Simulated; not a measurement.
## Structure relaxation of ZrP₂

The calculation used DFT PBE, scalar-relativistic, plane waves, PAW. Cutoff 420 eV, Γ-centred k mesh, Gaussian smearing, no spin polarisation in the final step.

ZrP₂ was placed on the sites of a reported ZnCl2 cell (P4_2/nmc, No. 137), with Zr in place of Zn, P in place of Cl, at a guessed volume.

```
Zr P
1.0
     3.30975    0.00000    0.00000
     0.00000    3.30975    0.00000
     0.00000    0.00000    9.54460
Zr P
2 4
Direct
  0.00000 0.00000 0.00000
  0.50000 0.50000 0.50000
  0.00000 0.50000 0.12500
  0.00000 0.50000 0.62500
  0.50000 0.00000 0.37500
  0.50000 0.00000 0.87500
```

Cell and atoms relax at zero pressure; the relaxation can't lower the symmetry of the start. After a coarse first stage the cell is made exact in the group found at 0.06 Å.

The zero of energy is the elements' standard structures at the same level; no fitted shifts are applied.

Q: What does it relax into?

A: It ends in I4/mmm (No. 139). Conventional cell: a = 3.536 Å, c = 8.238 Å. Zr is coordinated by 8 P at 2.71 Å; P has 4 P at 2.50 Å and 4 Zr at 2.71 Å.

```xyz
3
Lattice="-1.7680 1.7680 4.1190 1.7680 -1.7680 4.1190 1.7680 1.7680 -4.1190" Properties=species:S:1:pos:R:3 pbc="T T T"
Zr    0.0000    0.0000    0.0000
P     0.0000    1.7680    2.0595
P     1.7680    0.0000    2.0595
```

Q: What are its volume, energy, density and gap?

A: The volume per atom is 17.17 Å³, the density is 4.94 g/cm³ and the energy over the elements is -0.76 eV/atom. The gap on the 18×18×18 mesh is 0 eV (a metal).

The final run used a 18×18×18 mesh on its 3-atom cell and 0.10 eV smearing. For metals, differences of a few meV/atom aren't resolved. Symmetry constrained the relaxation, so the result can be a saddle point.

Cost: 3 runs of about 2.4 core-minutes in all, on Intel Xeon Platinum 8375C (Ice Lake) (shared hosts).